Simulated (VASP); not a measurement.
Here is a VASP 6.6.1 calculation.

INCAR

```
SYSTEM = Mg2Ge
  ALGO = Normal
  DIPOL = 0.5 0.5 0.500
  EDIFF = 1E-6
  EDIFFG = -0.01
  ENCUT = 700
  GGA = PE
  IBRION = 2
  IDIPOL = 3
  ISIF = 2
  ISMEAR = 0
  KPAR = 2
  LASPH = .TRUE.
  LCHARG = .FALSE.
  LDIPOL = .TRUE.
  LREAL = .FALSE.
  LWAVE = .FALSE.
  NELM = 120
  NSW = 90
  PREC = Accurate
  SIGMA = 0.03
```

File KPOINTS:

```
k-points
0
G
  7 7 1
  0 0 0
```

Contents of POSCAR:

```
Mg2Ge
1.0
    4.5357081700      0.0000000000      0.0000000000
   -2.2678540800      3.9280384800      0.0000000000
    0.0000000000      0.0000000000     23.2584724600
Mg Ge
6 3
Direct
    0.0000000000      0.0000000000      0.3009655900
    0.3333330000      0.6666670000      0.3805810900
    0.6666670000      0.3333330000      0.4601922500
    0.0000000000      0.0000000000      0.5398077500
    0.3333330000      0.6666670000      0.6194189100
    0.6666670000      0.3333330000      0.6990344100
    0.6666670000      0.3333330000      0.3407711800
    0.3333330000      0.6666670000      0.4999978400
    0.0000000000      0.0000000000      0.6592288200
```

Potentials or basis: VASP PAW PBE potentials, release 64 (Mg, Ge_d).

Command:

```sh
$ cat potpaw_PBE.64/Mg/POTCAR potpaw_PBE.64/Ge_d/POTCAR > POTCAR
$ mpirun -np 2 vasp_std > vasp.out
```

Problem. Estimate the energy gained by relaxing.

Solution. 15.4 meV/atom.

Problem. Predict the band gap on the k mesh.

Solution. 0.59 eV, indirect (least direct gap 0.73 eV).

Final structure:
```xyz
9
Lattice="4.5357 0.0000 0.0000 -2.2679 3.9280 0.0000 0.0000 0.0000 23.2585" Properties=species:S:1:pos:R:3 pbc="T T T"
Mg   -2.2679    3.9280    7.1941
Mg    0.0000    2.6187    8.8742
Mg    2.2679    1.3093   10.6822
Mg    0.0000    0.0000   12.5763
Mg    0.0000    2.6187   14.3842
Mg    2.2679    1.3093   16.0643
Ge    2.2679    1.3093    7.8428
Ge    0.0000    2.6187   11.6292
Ge    0.0000    0.0000   15.4157
```

A hybrid or GW would open this gap; PBE tends to underestimate it.

Timing: the PBE relaxation behind this (9 atoms in its input) took 12 min (wall time) on 2 MPI ranks of Intel Xeon Platinum 8488C (Sapphire Rapids). The host was shared with other jobs.
